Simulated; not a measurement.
# Co in Ru(0001), 2x2: scattering by a point defect

Wanted: the reflection from a plane of defects, Co in Ru(0001), 2x2, and the resistivity it implies.

Main program and level: unnamed code; plane-wave DFT, PBE, PAW files, collinear spin; ballistic transport by layer matching (Landauer), zero bias; PAW set soft_1, in the first sound run; inputs show where later runs differ.

## Step 1: Starting point

The cell holds 64 atoms: 63 Ru and 1 Co. Its edges and angles: a = 5.412 Å, b = 5.412 Å, c = 34.255 Å, α = 90.0°, β = 90.0°, γ = 120.0°. It derives from Ru. Regions: lead, 40 atoms (40 Ru); scattering region, 24 atoms (23 Ru and 1 Co). The structure is stacked along c, and the current runs across the ab planes.

## Step 2: Transmission at ideal sites

The defect sits in one plane of the supercell, all atoms on ideal sites; the layers about the cell's end are the lead. The mesh across the current, 12×12, is finer than the density's, because channels open and close sharply across the zone. Energies from -0.1 to 0.1 eV in steps of 0.05 eV are too few for the program's thermal sum, so it prints no conductance; for a metal the transmission near the Fermi level serves, at a fraction of the cost.

Contents of input.yaml:

```yaml
crystal:
  lattice:
    - [5.4116, 0.0, 0.0]
    - [-2.7058, 4.6865830751, 0.0]
    - [0.0, 0.0, 34.2552]
  atoms:
    - { symbol: Ru, position: [0.1666666667, 0.3333333333, 0.03125] }
    - { symbol: Ru, position: [0.1666666667, 0.8333333333, 0.03125] }
    - { symbol: Ru, position: [0.6666666667, 0.3333333333, 0.03125] }
    - { symbol: Ru, position: [0.6666666667, 0.8333333333, 0.03125] }
    - { symbol: Ru, position: [0.3333333333, 0.1666666667, 0.09375] }
    - { symbol: Ru, position: [0.3333333333, 0.6666666667, 0.09375] }
    - { symbol: Ru, position: [0.8333333333, 0.1666666667, 0.09375] }
    - { symbol: Ru, position: [0.8333333333, 0.6666666667, 0.09375] }
    - { symbol: Ru, position: [0.1666666667, 0.3333333333, 0.15625] }
    - { symbol: Ru, position: [0.1666666667, 0.8333333333, 0.15625] }
    - { symbol: Ru, position: [0.6666666667, 0.3333333333, 0.15625] }
    - { symbol: Ru, position: [0.6666666667, 0.8333333333, 0.15625] }
    - { symbol: Ru, position: [0.3333333333, 0.1666666667, 0.21875] }
    - { symbol: Ru, position: [0.3333333333, 0.6666666667, 0.21875] }
    - { symbol: Ru, position: [0.8333333333, 0.1666666667, 0.21875] }
    - { symbol: Ru, position: [0.8333333333, 0.6666666667, 0.21875] }
    - { symbol: Ru, position: [0.1666666667, 0.3333333333, 0.28125] }
    - { symbol: Ru, position: [0.1666666667, 0.8333333333, 0.28125] }
    - { symbol: Ru, position: [0.6666666667, 0.3333333333, 0.28125] }
    - { symbol: Ru, position: [0.6666666667, 0.8333333333, 0.28125] }
    - { symbol: Ru, position: [0.3333333333, 0.1666666667, 0.34375] }
    - { symbol: Ru, position: [0.3333333333, 0.6666666667, 0.34375] }
    - { symbol: Ru, position: [0.8333333333, 0.1666666667, 0.34375] }
    - { symbol: Ru, position: [0.8333333333, 0.6666666667, 0.34375] }
    - { symbol: Ru, position: [0.1666666667, 0.3333333333, 0.40625] }
    - { symbol: Ru, position: [0.1666666667, 0.8333333333, 0.40625] }
    - { symbol: Ru, position: [0.6666666667, 0.3333333333, 0.40625] }
    - { symbol: Ru, position: [0.6666666667, 0.8333333333, 0.40625] }
    - { symbol: Ru, position: [0.3333333333, 0.1666666667, 0.46875] }
    - { symbol: Ru, position: [0.3333333333, 0.6666666667, 0.46875] }
    - { symbol: Ru, position: [0.8333333333, 0.1666666667, 0.46875] }
    - { symbol: Ru, position: [0.8333333333, 0.6666666667, 0.46875] }
    - { symbol: Co, position: [0.1666666667, 0.3333333333, 0.53125], spin: 2.0 }
    - { symbol: Ru, position: [0.1666666667, 0.8333333333, 0.53125] }
    - { symbol: Ru, position: [0.6666666667, 0.3333333333, 0.53125] }
    - { symbol: Ru, position: [0.6666666667, 0.8333333333, 0.53125] }
    - { symbol: Ru, position: [0.3333333333, 0.1666666667, 0.59375] }
    - { symbol: Ru, position: [0.3333333333, 0.6666666667, 0.59375] }
    - { symbol: Ru, position: [0.8333333333, 0.1666666667, 0.59375] }
    - { symbol: Ru, position: [0.8333333333, 0.6666666667, 0.59375] }
    - { symbol: Ru, position: [0.1666666667, 0.3333333333, 0.65625] }
    - { symbol: Ru, position: [0.1666666667, 0.8333333333, 0.65625] }
    - { symbol: Ru, position: [0.6666666667, 0.3333333333, 0.65625] }
    - { symbol: Ru, position: [0.6666666667, 0.8333333333, 0.65625] }
    - { symbol: Ru, position: [0.3333333333, 0.1666666667, 0.71875] }
    - { symbol: Ru, position: [0.3333333333, 0.6666666667, 0.71875] }
    - { symbol: Ru, position: [0.8333333333, 0.1666666667, 0.71875] }
    - { symbol: Ru, position: [0.8333333333, 0.6666666667, 0.71875] }
    - { symbol: Ru, position: [0.1666666667, 0.3333333333, 0.78125] }
    - { symbol: Ru, position: [0.1666666667, 0.8333333333, 0.78125] }
    - { symbol: Ru, position: [0.6666666667, 0.3333333333, 0.78125] }
    - { symbol: Ru, position: [0.6666666667, 0.8333333333, 0.78125] }
    - { symbol: Ru, position: [0.3333333333, 0.1666666667, 0.84375] }
    - { symbol: Ru, position: [0.3333333333, 0.6666666667, 0.84375] }
    - { symbol: Ru, position: [0.8333333333, 0.1666666667, 0.84375] }
    - { symbol: Ru, position: [0.8333333333, 0.6666666667, 0.84375] }
    - { symbol: Ru, position: [0.1666666667, 0.3333333333, 0.90625] }
    - { symbol: Ru, position: [0.1666666667, 0.8333333333, 0.90625] }
    - { symbol: Ru, position: [0.6666666667, 0.3333333333, 0.90625] }
    - { symbol: Ru, position: [0.6666666667, 0.8333333333, 0.90625] }
    - { symbol: Ru, position: [0.3333333333, 0.1666666667, 0.96875] }
    - { symbol: Ru, position: [0.3333333333, 0.6666666667, 0.96875] }
    - { symbol: Ru, position: [0.8333333333, 0.1666666667, 0.96875] }
    - { symbol: Ru, position: [0.8333333333, 0.6666666667, 0.96875] }
magnetization:
  spin_polarized: true
kpoints:
  mp_grid: { grid: [5, 5, 1] }
hamiltonian:
  xc: pbe
  pseudopotentials: { kind: paw, paw: { folder: soft_1 } }
scf:
  occupations: { method: fermi_dirac, width: 0.1 }
output:
  transmission: { leads: [[0, 8]], kmesh: [12, 12], e_range: [-0.1, 0.1], de: 0.05 }
  write_potential: true
  write_density: true
  volumetric_format: npy
  elf: true
```

The run is started by

```
> dft run input.yaml --threads 4 --pin off --max-ram 15360MiB --backend cpu --events-out ev --progress --plain --runs-dir out
```

Numbers of over 12 decimals in the logs are rounded to 6 here.

Output:

```text
Engine: dft, x86_64-unknown-linux-gnu
Pseudopotentials: kind: paw
Pseudopotential: Ru, paw, valence charge 16, recommended cutoff 420 eV (normal), soft_1/Ru.paw
Pseudopotential: Co, paw, valence charge 17, recommended cutoff 420 eV (normal), soft_1/Co.paw
Functional definition: PBE
  parameter kappa = 0.804
  parameter beta = 0.066725
  exchange = pbe_x(kappa = kappa, mu = beta*pi^2/3)
  correlation = pbe_c(beta = beta)
Crystal: 64 atoms, lattice volume = 868.777 Å³
Basis set: ecut = 420 eV, 16909 PW (Γ)
Bands: 617, of which v1, the nominal top of the filled ones, is band 513 counted from 1 (512 counted from 0)
Symmetry: 12 space group operations
Space group: P-6m2 (ITA 187), of the structure as read, at distance tolerance 9.5e-5 Å
Magnetic group: BNS 187.209 (UNI 1439), of the structure as read, at distance tolerance 9.5e-5 Å
k-points: 5 of 25 (time reversal used)
Non-local potential: Ru, projectors of the file, l = 0: 3, l = 1: 2, l = 2: 2, l = 3: 1
Non-local potential: Co, projectors of the file, l = 0: 3, l = 1: 2, l = 2: 3, l = 3: 1
PAW form: soft (Blöchl's): semilocal exchange-correlation on the pseudo side does not see the compensation charge
PAW one-centre angular grid: Ru, 590 points (default); XC on 64 Gauss nodes
PAW one-centre angular grid: Co, 590 points (default); XC on 64 Gauss nodes
Initial density: superposition of atomic densities (chi_scale 0.1, normalization cell)
Starting moments: Σ|m| = 2 μB on 1 of 64 sites
Initial wavefunctions: pseudopotential atomic-orbital guess
Functional: x = pbe(κ = 0.804, μ = 0.219515), c = pbe(β = 0.066725)
SCF iter   1: F=—  HF=-375524.959753 eV  |F-HF|=—  |Δ(HF+E_count)|=         —  Δρ=6.43e-2 (↑6.30e-2 ↓6.43e-2)  dr2=1.27e2  dr2_m=2.56e0  M=0.661 μB ∫|m|=1.015 μB  β_m=0.30  ethr=3.10e-3  ⟨swp⟩=5.0  Hψ=19965  notcnv=0  defer=2
Mixer restart at iter 1: flushing history
preconditioner: auto → Kerker (q_TF=auto, 2.805 Å⁻¹)  [metal: Δε(μ)=0.020 eV  Ē_g=5.283 eV  σ=0.100 eV  W_gap=0.05  n_scr=348 (ndim 8)  ℏωp=28.5 eV  f_vac=0.000  D(μ)=58.38/eV (n_scr^D=572)]
spin=Collinear: Kerker preconditioning applied to the charge; magnetization (m = ρ↑ − ρ↓) channel mixes plain (no charge-response kernel on spin).
SCF iter   2: F=—  HF=-375502.256015 eV  |F-HF|=—  |Δ(HF+E_count)|=    2.27e1  Δρ=4.32e-2 (↑4.15e-2 ↓4.32e-2)  dr2=5.65e1  dr2_m=1.43e0  M=0.627 μB ∫|m|=0.962 μB  β_m=0.58  ethr=3.10e-3  ⟨swp⟩=2.0  Hψ=10383  notcnv=0  defer=104
SCF iter   3: F=—  HF=-375486.329929 eV  |F-HF|=—  |Δ(HF+E_count)|=    1.59e1  Δρ=1.03e-2 (↑1.03e-2 ↓9.50e-3)  dr2=4.68e0  dr2_m=3.04e-1  M=0.341 μB ∫|m|=0.630 μB  β_m=0.78  ethr=3.10e-3  ⟨swp⟩=2.1  Hψ=11377  notcnv=0  defer=104
SCF iter   4: F=—  HF=-375486.409238 eV  |F-HF|=—  |Δ(HF+E_count)|=   7.93e-2  Δρ=6.56e-3 (↑5.21e-3 ↓6.56e-3)  dr2=9.47e0  dr2_m=7.19e-2  M=0.292 μB ∫|m|=0.528 μB  β_m=0.85  ethr=4.56e-4  ⟨swp⟩=2.0  Hψ=7923  notcnv=0  defer=120
SCF iter   5: F=—  HF=-375486.326430 eV  |F-HF|=—  |Δ(HF+E_count)|=   8.28e-2  Δρ=2.94e-3 (↑2.94e-3 ↓2.07e-3)  dr2=4.57e-1  dr2_m=1.47e-2  M=0.148 μB ∫|m|=0.310 μB  β_m=0.92  ethr=4.56e-4  ⟨swp⟩=1.6  Hψ=6555  notcnv=0  defer=116
SCF iter   6: F=—  HF=-375486.384099 eV  |F-HF|=—  |Δ(HF+E_count)|=   5.77e-2  Δρ=3.67e-3 (↑3.67e-3 ↓3.48e-3)  dr2=9.05e-1  dr2_m=4.59e-3  M=0.124 μB ∫|m|=0.251 μB  β_m=0.92  ethr=4.46e-5  ⟨swp⟩=2.0  Hψ=9178  notcnv=0  defer=121
SCF iter   7: F=—  HF=-375486.331700 eV  |F-HF|=—  |Δ(HF+E_count)|=   5.24e-2  Δρ=8.93e-4 (↑7.35e-4 ↓8.93e-4)  dr2=6.38e-2  dr2_m=2.61e-3  M=0.086 μB ∫|m|=0.177 μB  β_m=0.96  ethr=4.46e-5  ⟨swp⟩=2.0  Hψ=7087  notcnv=0  defer=121
SCF iter   8: F=—  HF=-375486.334768 eV  |F-HF|=—  |Δ(HF+E_count)|=   3.07e-3  Δρ=1.22e-3 (↑1.22e-3 ↓9.23e-4)  dr2=1.65e-1  dr2_m=8.61e-4  M=0.069 μB ∫|m|=0.137 μB  β_m=0.72  ethr=6.23e-6  ⟨swp⟩=2.0  Hψ=11183  notcnv=0  defer=118  recentre
SCF iter   9: F=—  HF=-375486.328140 eV  |F-HF|=—  |Δ(HF+E_count)|=   6.63e-3  Δρ=5.91e-4 (↑2.50e-4 ↓5.91e-4)  dr2=3.28e-2  dr2_m=5.93e-4  M=0.057 μB ∫|m|=0.114 μB  β_m=0.86  ethr=6.23e-6  ⟨swp⟩=2.0  Hψ=11040  notcnv=0  defer=120
[...]
SCF 1 converged in 21 iterations: F = -375486.329553 eV  dr2 = 3.41e-8
  greatest PAW one-centre occupation: 1.000 electrons in one spin orbital (limit 2), on the Co atom at site 32 (counted from 0), in its partial waves of l = 0
transmission: 240 of 2394 steps passed
transmission: 479 of 2394 steps passed
[...]
transmission: 2394 of 2394 steps passed
Starting moments: Σ|m| = 192 μB on 64 of 64 sites
[...]
preconditioner: auto → Kerker (q_TF=auto, 2.805 Å⁻¹)  [metal: Δε(μ)=0.007 eV  Ē_g=5.480 eV  σ=0.100 eV  W_gap=0.02  n_scr=348 (ndim 8)  ℏωp=28.5 eV  f_vac=0.000  D(μ)=58.66/eV (n_scr^D=572)]
spin=Collinear: Kerker preconditioning applied to the charge; magnetization (m = ρ↑ − ρ↓) channel mixes plain (no charge-response kernel on spin).
[...]
spin-set hold released at iteration 9 (site moments contracting): the magnetisation degrees of freedom join the quasi-Newton model from the next iteration; the mixer history was flushed
[...]
SCF iter  24: F=—  HF=-375486.327360 eV  |F-HF|=—  |Δ(HF+E_count)|=   1.91e-4  Δρ=4.08e-4 (↑3.94e-4 ↓4.08e-4)  dr2=9.16e-3  dr2_m=2.35e-5  M=0.001 μB ∫|m|=0.049 μB  β_m=0.58  ethr=2.28e-7  ⟨swp⟩=1.5  Hψ=8277  notcnv=0  defer=40  recentre
SCF iter  25: F=—  HF=-375486.327209 eV  |F-HF|=—  |Δ(HF+E_count)|=   1.51e-4  Δρ=8.20e-5 (↑3.11e-5 ↓8.20e-5)  dr2=1.82e-4  dr2_m=1.52e-5  M=-0.010 μB ∫|m|=0.046 μB  β_m=0.51  ethr=2.28e-7  ⟨swp⟩=1.5  Hψ=8336  notcnv=0  defer=40
SCF iter  26: F=—  HF=-375486.327229 eV  |F-HF|=—  |Δ(HF+E_count)|=   2.01e-5  Δρ=1.51e-4 (↑1.51e-4 ↓1.36e-4)  dr2=1.29e-3  dr2_m=2.41e-6  M=-0.002 μB ∫|m|=0.017 μB  β_m=0.51  ethr=1.78e-8  ⟨swp⟩=2.0  Hψ=9148  notcnv=0  defer=40
SCF iter  27: F=—  HF=-375486.327235 eV  |F-HF|=—  |Δ(HF+E_count)|=   5.71e-6  Δρ=7.95e-5 (↑7.95e-5 ↓7.61e-5)  dr2=3.27e-4  dr2_m=1.91e-6  M=0.004 μB ∫|m|=0.013 μB  β_m=0.41  ethr=1.78e-8  ⟨swp⟩=1.5  Hψ=6166  notcnv=0  defer=40
SCF iter  28: F=—  HF=-375486.327210 eV  |F-HF|=—  |Δ(HF+E_count)|=   2.48e-5  Δρ=2.09e-5 (↑2.05e-5 ↓2.09e-5)  dr2=3.28e-5  dr2_m=5.91e-7  M=0.001 μB ∫|m|=0.007 μB  β_m=0.41  ethr=1.78e-8  ⟨swp⟩=1.0  Hψ=6122  notcnv=0  defer=40
SCF iter  29: F=—  HF=-375486.329553 eV  |F-HF|=—  |Δ(HF+E_count)|=   2.34e-3  Δρ=7.21e-6 (↑7.21e-6 ↓7.17e-6)  dr2=1.66e-6  dr2_m=6.31e-8  M=0.000 μB ∫|m|=0.002 μB  β_m=0.35  ethr=3.20e-9  ⟨swp⟩=1.0  Hψ=6153  notcnv=0  defer=40
SCF iter  30: F=—  HF=-375486.329553 eV  |F-HF|=—  |Δ(HF+E_count)|=   2.77e-8  Δρ=2.02e-6 (↑1.93e-6 ↓2.02e-6)  dr2=1.09e-7  dr2_m=2.68e-8  M=-0.000 μB ∫|m|=0.002 μB  β_m=0.41  ethr=1.62e-10  ⟨swp⟩=2.0  Hψ=10787  notcnv=0  defer=40
SCF iter  31: F=—  HF=-375486.329553 eV  |F-HF|=—  |Δ(HF+E_count)|=   1.21e-8  Δρ=2.43e-6 (↑2.43e-6 ↓2.40e-6)  dr2=1.19e-7  dr2_m=1.44e-8  M=-0.000 μB ∫|m|=0.001 μB  β_m=0.53  ethr=9.76e-12  ⟨swp⟩=2.0  Hψ=11306  notcnv=0
SCF iter  32: F=—  HF=-375486.329553 eV  |F-HF|=—  |Δ(HF+E_count)|=   1.68e-8  Δρ=2.80e-6 (↑2.77e-6 ↓2.80e-6)  dr2=3.61e-7  dr2_m=2.94e-9  M=-0.000 μB ∫|m|=0.001 μB  β_m=0.40  ethr=1.07e-11  ⟨swp⟩=1.6  Hψ=6989  notcnv=0  defer=41  recentre
SCF iter  33: F=-375486.329553 eV  HF=-375486.329553 eV  |F-HF|=3.32e-9  |Δ(HF+E_count)|=   9.08e-9  Δρ=4.44e-7 (↑4.17e-7 ↓4.44e-7)  dr2=4.45e-9  dr2_m=6.97e-10  M=0.000 μB ∫|m|=0.000 μB  ethr=9.76e-12  ⟨swp⟩=1.0  Hψ=16730  notcnv=0
SCF 2 converged in 33 iterations: F = -375486.329553 eV  dr2 = 4.45e-9
WARN: the starting moments were not kept: the SCF closed with an absolute magnetisation of 1.4e-4 μB, where they sum to 2 μB in size (1 site). That is at most 0.1 of that sum. Measured as dr2_m measures the in/out step, that magnetisation stands 8.3e-9 eV from none, at or under the dr2_threshold of 1.0e-7 eV: it is no larger than a step whose dr2_m would equal this threshold. The system may hold no moment; this SCF s [...]
SCF converged after 21 iterations
Magnetization: -0.0001 μB (512.5000 up, 512.5000 down)
Absolute magnetization: 0.0001 μB (∫|ρ↑−ρ↓|, with the PAW one-centre terms)
Spin contamination: 0.0000 ħ² per cell (⟨S²⟩ above its minimum at these occupations)
Per-site moments (μB) at R_I (Å): [(1.0251325083500452e-6, 1.093251), (-6.191887927311622e-7, 1.093251), (-6.191887929991816e-7, 1.093251), (-6.19188792653735e-7, 1.093251), (-2.955179286671644e-7, 1.093251), (-2.9551792877585914e-7, 1.093251), (-2.955179286799451e-7, 1.093251), (1.2374213620800268e-6, 1.093251), (1.4131130171572025e-6, 1.093251), (-5.287000755186627e-7, 1.093251), (-5.287000757834736e-7, 1.093251),  [...]
Free energy (F): -375486.329553 eV
Harris-Foulkes:  -375486.329553 eV  (|F-HF|=3.04e-8)
Internal energy: -375484.203994 eV  (E = F + TS)
E sigma→0 (E₀):  -375485.266774 eV
Entropy (-TS):   -2.125558 eV (-33.212 meV/atom)
Fermi energy:    23.216539 eV
--- Per-component energies (eV) ---
  E_band       = -3841.134266
  E_kinetic    = 29292.551205
  E_local      = -82990.686571  (includes V_loc(G=0)·N_el)
  E_nonlocal   = 26420.791273
  E_hartree    = 27840.860655
  E_xc         = -10809.519057
  E_vxc        = -13672.585105  (∫ρ·V_xc dr)
  E_paw        = -222165.346394  (= ΣΔE_a)
  E_vpaw       = -18572.963393  (= ΣTr[D̂ρ^β])
  E_aug_tail   = 0.039283  (compensation charges beyond the density's cutoff)
  E_ewald      = -143072.894389
  E_smearing   = -2.125558  (= −TS)
  E_closure    = 0.000000  (closes the sum)
  Σ components = -375486.329553   (vs F -375486.329553, Δ=0.00e0)
--- Band table (eV; the first three rows and the last of 10) ---
  k-point 0 ↑: bands = [... 509 lower, 23.9499, 23.9614, 23.9614, 23.9728, 23.9766, 24.0419, 24.0419, 24.0988, ... 100 higher]
  k-point 1 ↑: bands = [... 509 lower, 23.5846, 23.6230, 23.6803, 23.7066, 23.7206, 23.7236, 23.7568, 23.7588, ... 100 higher]
  k-point 2 ↑: bands = [... 509 lower, 22.9427, 22.9863, 23.0045, 23.0446, 23.0651, 23.1621, 23.2200, 23.2240, ... 100 higher]
  k-point 4 ↓: bands = [... 509 lower, 22.8363, 22.8650, 22.8664, 22.8814, 23.1268, 23.1767, 23.1957, 23.2018, ... 100 higher]
--- Transmission ---
  basis      : 223 plane waves across, 63 finite elements along
  points     : 19, standing for a mesh of 12 x 12
  energies   : 5 from -0.100000 to 0.100000 eV about the Fermi level, 0.050000 eV apart; the leads are filled to 0.000000 eV, and channels, transmission and decay are at 0.000000 eV
  crystal 0  : Ru8, at the sites [0, 8], period 4.2819 Å, over 32.11 Å; its Hamiltonian steps by up to 1.0 meV
    offset         : up to 0.0000 Å between an atom of the period and one for which it stands
    channels       : 5.930556e0 up, 5.930556e0 down
    conductance    : none, the energies end too early or step too widely for 300 K: set another output.transmission.e_range or a lower de, or, where they end at an eighth of basis.ecutwfc, a higher one
  junction   : crystal 0 to crystal 0, 1.44 to 31.42 Å
    transmission   : 5.187532e0 up, 5.187470e0 down
    conductance    : none, the energies end too early or step too widely for 300 K: set another output.transmission.e_range or a lower de, or, where they end at an eighth of basis.ecutwfc, a higher one
```

Wall time 15 min (4 threads of Intel Xeon 6975P-C (Granite Rapids), shared host); peak memory 10 GiB; 54 min of CPU time.

In the SCF lines HF is the Harris–Foulkes energy and dr2 the Hartree energy of the density residual, in eV; the loop may stop once dr2 is under the threshold and the program's other checks hold. Hψ counts applications of the Hamiltonian.

This step gave:

```
free energy                  : -375486.3296 eV
energy at zero smearing      : -375485.2668 eV
Fermi energy                 : 23.22 eV
cell area                    : 25.36 Å²
transmission, spin up        : 5.188
transmission, spin down      : 5.187
open channels, spin up       : 5.931
open channels, spin down     : 5.931
step of the lead's potential : 1 meV
```

Per spin. Table of transmission, zone mean, T up = T down by energy, zero at the Fermi level:

```tsv
energy (eV)	transmission, zone mean, T up = T down
-0.1000	4.99
-0.0500	5.15
0.0000	5.19
0.0500	5.09
0.1000	4.74
```

Per spin. The open channels, zone mean, lead up = lead down by energy, zero at the Fermi level:

```tsv
energy (eV)	open channels, zone mean, lead up = lead down
-0.1000	5.64
-0.0500	6.01
0.0000	5.93
0.0500	5.81
0.1000	5.18
```

Transmission over k1 and k2. At 0.0000 eV from the Fermi level, spin up.

Ten even steps from '0' (2.9) to '9' (11.4):
```
230000323113
002222200101
002433420011
002347432003
202379973202
232449994423
220237997320
030023474320
011002433420
010100222220
231132300003
220002220002
```
Columns: k1 (b1) from -0.5 to 0.417; rows upwards: k2 (b2) from -0.5 to 0.417.

Open channels over k1 and k2. At 0.0000 eV from the Fermi level, spin up.

Ten even steps from '0' (3.0) to '9' (12.0):
```
342112434224
122222221212
012444421022
112448442114
322489984223
342449994424
332248998422
141124484421
022012444421
121212222222
342243421124
331013331013
```
Columns: k1 (b1) from -0.5 to 0.417; rows upwards: k2 (b2) from -0.5 to 0.417.

Transmission over k1 and k2. At 0.0000 eV from the Fermi level, spin down.

Ten even steps from '_' (2.9) to '@' (11.4):
```
::--________--::--....--
____::::::::::____..__..
____::==----==::____....
____::--==##==--::____--
::__::--##@@@@##--::__::
::--::====@@@@@@====::--
::::__::--##@@@@##--::__
__--____::--==##==--::__
__....____::==----==::__
__..__..____::::::::::__
::--....--::--________--
::::______::::::______::
```
Columns: k1 (b1) from -0.5 to 0.417; rows upwards: k2 (b2) from -0.5 to 0.417.

Open channels over k1 and k2. At 0.0000 eV from the Fermi level, spin down.

Ten even steps from '_' (3.0) to '@' (12.0):
```
--==::....::==--==::::==
..::::::::::::::..::..::
__..::========::..__::::
....::====%%====::....==
--::::==%%@@@@%%==::::--
--==::====@@@@@@====::==
----::::==%%@@@@%%==::::
..==....::====%%====::..
__::::__..::========::..
..::..::..::::::::::::::
--==::::==--==::....::==
----..__..------..__..--
```
Columns: k1 (b1) from -0.5 to 0.417; rows upwards: k2 (b2) from -0.5 to 0.417.

Valence density in the ca plane at fractional y = 0.333, with atoms of Ru and Co within 0.2 Å of it. It is the smooth field of the valence electrons, not physical close to the nuclei.

Values in e/Å³, 8 rows by 16 columns, each cell a mean:
```
 0  0  1  1  0  0  1  1  0  0  0  1  0  0  0  1
 3  1  1  1  2  2  0  1  1  3  0  1  1  3  1  1
 8  3  0  0  6  6  0  0  3  8  1  0  1  9  1  0
 3  1  1  0  2  2  0  1  1  3  0  1  1  3  1  1
 0  0  1  1  0  0  1  1  0  0  0  1  0  0  0  1
 3  1  1  1  2  2  0  1  1  2  0  1  1  3  1  1
 8  3  0  0  6  6  0  0  4 19  0  0  1  9  1  0
 3  1  1  0  2  2  0  1  1  3  0  1  1  3  1  1
```
Columns run along c (16.0 Å, from fractional 0.27 to 0.73 of the cell), rows up along a (5.4 Å). Atoms in or near the plane, at fractional coordinates: Ru at (0.28, 0.17), Ru at (0.28, 0.67), Ru at (0.41, 0.17), Ru at (0.41, 0.67), Co at (0.53, 0.17), Ru at (0.53, 0.67), Ru at (0.66, 0.17), Ru at (0.66, 0.67).

(Continued in part 2 of 3.)

[Logs are printed without paths, hosts, clocks, repeated set-up lines and the standing remarks that a program may print on its own settings, such as how far it seeks lower states.]

[Hosts, paths, dates, database ids (printed as entryN), source tags and the programs' standing remarks are cut or masked in the printed files.]
